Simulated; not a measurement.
```yaml
crystal:
  lattice:
    - [4.1086056012, 0.0, 0.0]
    - [0.0, 4.1086056012, 0.0]
    - [0.0, 0.0, 4.1086056012]
  atoms:
    - { symbol: Sc, position: [0.0, 0.0, 0.0] }
    - { symbol: Ga, position: [0.0, 0.5, 0.5] }
    - { symbol: Ga, position: [0.5, 0.5, 0.0] }
    - { symbol: Ga, position: [0.5, 0.0, 0.5] }
basis:
  ecutwfc: 420
  ecutrho_ratio: 4
kpoints:
  mp_grid: { grid: [8, 8, 8] }
hamiltonian:
  xc: pbe
scf:
  occupations: { method: gaussian, width: 0.05 }
output:
  forces: true
  stress: true
  eigenvalues: true
```

Q: What does this input ask for?

A: It asks for a single-point calculation of ScGa3 with PBE (scalar-relativistic), a cutoff of 420 eV (density cutoff 4 times that), a Γ-centred 8×8×8 mesh and Gaussian smearing of 0.05 eV, without spin polarisation. Forces, stress and eigenvalues are wanted.

Q: How large is the problem?

A: 50 valence electrons, 1357 plane waves at Γ, 48 symmetry operations and 35 irreducible k-points; it took 7 SCF iterations in all.

Launched as:
```sh
dft run input.yaml --threads 2 --pin off --max-ram 2662MiB --backend cpu --events-out ev --progress --plain --runs-dir out
```

Q: About how long does the run take on 2 threads of Arm Neoverse V1, on a shared host, and how much memory does it need?

A: About 2.2 s, with a peak of 0.37 GiB.

The start was a prototype's sites filled with these elements; the Crystallography Open Database holds the compound in this structure.
